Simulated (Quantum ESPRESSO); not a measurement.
# Al2Cl: zone-centre phonons under several settings

```
Al Cl
1.0
     0.00000    2.96262    2.96262
     2.96262    0.00000    2.96262
     2.96262    2.96262    0.00000
Al Cl
2 1
Direct
  0.25000 0.25000 0.25000
  0.75000 0.75000 0.75000
  0.00000 0.00000 0.00000
```

The cell was built by a generator and needn't be a form met in nature.

All runs used Quantum ESPRESSO 7.5; k mesh 6 × 6 × 6, shifted; relaxed cell; no spin polarisation; occupations fermi-dirac, width 0.05 eV.

```tsv
level	potentials	cutoff (eV)	volume (Å³/atom)	pressure (GPa)	lowest optical mode without the field (cm⁻¹)	highest optical mode without the field (cm⁻¹)
LDA	PseudoDojo 0.4.1 SR LDA standard	762	25.34	0.2	150i	42i
PBE	PseudoDojo 0.4.1 SR PBE standard	789	27.69	0.2	153i	68i
PBEsol	PseudoDojo 0.4.1 SR PBEsol standard	789	?	0.1	?	?
revPBE	PseudoDojo 0.4.1 SR PBE standard	789	28.41	0.2	156i	78i
PW91	PseudoDojo 0.4.1 SR PBE standard	789	27.88	0.2	152i	66i
```

Q: What stands in the row left open?

A: Volume 25.94 Å³/atom; lowest optical mode without the field 150i cm⁻¹; highest optical mode without the field 45i cm⁻¹.

Values marked i are imaginary: the cell is unstable against those modes at that level, or the meshes are too thin.

Caveats: the mesh is thin for the phonons of a metal; some modes are imaginary; the volume moved by over 15 % at a fixed basis, so the end points are rough; an odd number of electrons without spin polarisation forces a metal; a magnetic or distorted state may lie lower; the potentials were made for another functional, which shifts forces and pressure (some runs).

For the row left open. Caveat: the k mesh is coarse; the mesh is thin for the phonons of a metal; some modes are imaginary; the volume moved by over 15 % at a fixed basis, so the end points are rough; an odd number of electrons without spin polarisation forces a metal; a magnetic or distorted state may lie lower.

Wall time of the runs: LDA phonon run, 7.9 min; PBEsol phonon run, 8.4 min; PW91 phonon run, 9 min; PBE phonon run, 9.3 min; revPBE phonon run, 9.7 min. They ran on one thread of Arm Neoverse V2. Each time covers all that its run computed. The hosts were shared with other jobs, which can slow a run.
